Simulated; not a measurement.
Crystal: RuCl2.

```xyz
6
Lattice="-1.7748 3.0741 5.7264 3.5497 0.0000 5.7264 1.7748 3.0741 0.0000" Properties=species:S:1:pos:R:3 pbc="T T T"
Ru    0.0000    0.0000    0.0000
Ru    1.7748    3.0741    5.7264
Cl    3.5497    2.0494    7.1694
Cl    1.7748    5.1235    7.1694
Cl    1.7748    1.0247    4.2833
Cl    0.0000    4.0988    4.2833
```

The cell comes from a database or a generator and needn't be the stable form of this composition.

The cell isn't the ideal one: another cell of the same crystal, with 6 atoms.

Base run:

| Property | Result |
| --- | --- |
| Program | unnamed code |
| Functional | PBE |
| Potentials or basis | built-in PAW |
| Cutoff | 420 eV |
| Density cutoff | 1680 eV |
| k mesh | 6 × 6 × 6 |
| Occupations | gaussian, width 0.05 eV |
| Spin | collinear spin, antiferromagnetic start |
| Starting moments | [1.0, -1.0, 0.0, 0.0, 0.0, 0.0] μB |

Its results: band gap on the k mesh 0.62 eV; pressure -5.9 GPa; net moment 0.00 μB per cell; largest force 1.619 eV/Å.

The run is repeated on the same cell with these changes: functional from PBE to PBEsol; hubbard terms from none to Ru d U = 2 eV; hubbard projectors from none to ortho-atomic (the default). What comes out?

Band gap on the k mesh 1.64 eV; pressure -9.0 GPa; net moment 0.00 μB per cell; largest force 1.740 eV/Å.

Several settings changed at once, so the effect can't be laid on one alone.

Caveats: forces of over 1 eV/Å show positions far from the minimum, so gaps and moduli don't describe the material at rest; the magnetic or orbital state may not be the lowest (some runs); the PAW data sets come from PBE, with cores solved anew for the run's functional, which leaves a small shift of forces and pressure (some runs).

A k mesh can miss the band edges.

Not every run made on this cell is shown here.

Wall times with 6 atoms in the input: PBE single point, 53 s; PBEsol+U single point, 2 min. They ran on 2 threads of Arm Neoverse V1. Launch command: `dft run input.yaml --threads 2 --pin off --max-ram 5632MiB --backend cpu --events-out ev --progress --plain --runs-dir out`. The times give a sense of scale, and aren't a controlled comparison. The hosts were shared, so the times are rough. The program was a development build.
